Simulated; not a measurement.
**What DFT gives for BaTaS3**

```
CELL_PARAMETERS angstrom
6.98827 -0.01698 0.18269
-3.50884 6.11046 -0.10636
0.15329 -0.01455 5.92746
ATOMIC_POSITIONS crystal
Ba 0.29409 0.63455 0.74016
Ba 0.65078 0.34636 0.26328
S 0.15136 0.33078 0.24552
S 0.80296 0.18860 0.73316
S 0.66208 0.84427 0.24831
S 0.84410 0.68990 0.75335
S 0.18846 0.84714 0.23803
S 0.33052 0.16843 0.77524
Ta 0.97039 0.01048 0.02579
Ta 0.01163 0.99285 0.50857
```

Single point with r2SCAN, no spin polarisation. Cutoff 500 eV, PAW datasets, 3×3×3 Γ-centred k mesh, fermi-dirac filling (width 0.1 eV).

Task: What does the stress say?

Result: The pressure is -3.4 GPa (compression positive), so with the atoms held at these fractions the cell would first shrink; the forces are large, so a full relaxation may end otherwise. The principal stresses -8.3, -3.0, 1.1 GPa differ, so its shape would change too.

Task: What is the formation energy?

Result: -1.62 eV an atom against the elements' usual phases (free molecules for gases, crystals otherwise, with no correction for O₂ or N₂), so it is bound against them; other compounds may still compete. Relaxing would lower it.

Task: Which atom feels the largest force, and which way?

Result: The largest is on Ta9: 2.42 eV/Å, components (1.75, 0.55, -1.58). It makes 166° with the line to a nearest neighbour, S5 at 2.24 Å, pointing away from it.

Task: Is there a gap?

Result: It is a metal on this mesh, though the bands barely overlap, with about 0.78 states/eV a cell as the mean within 0.25 eV of the Fermi level, mostly Ta d (60 %) and S p (32 %).

Origin: a strained cell with displaced atoms, so it need not be a known compound. Caveats: the k mesh is coarse if the cell is a metal; atoms or cell far from equilibrium.

Run time: the run behind this (10 atoms in its input) took 66 s (wall time) on 2 threads (processor not recorded). The program was a development build.
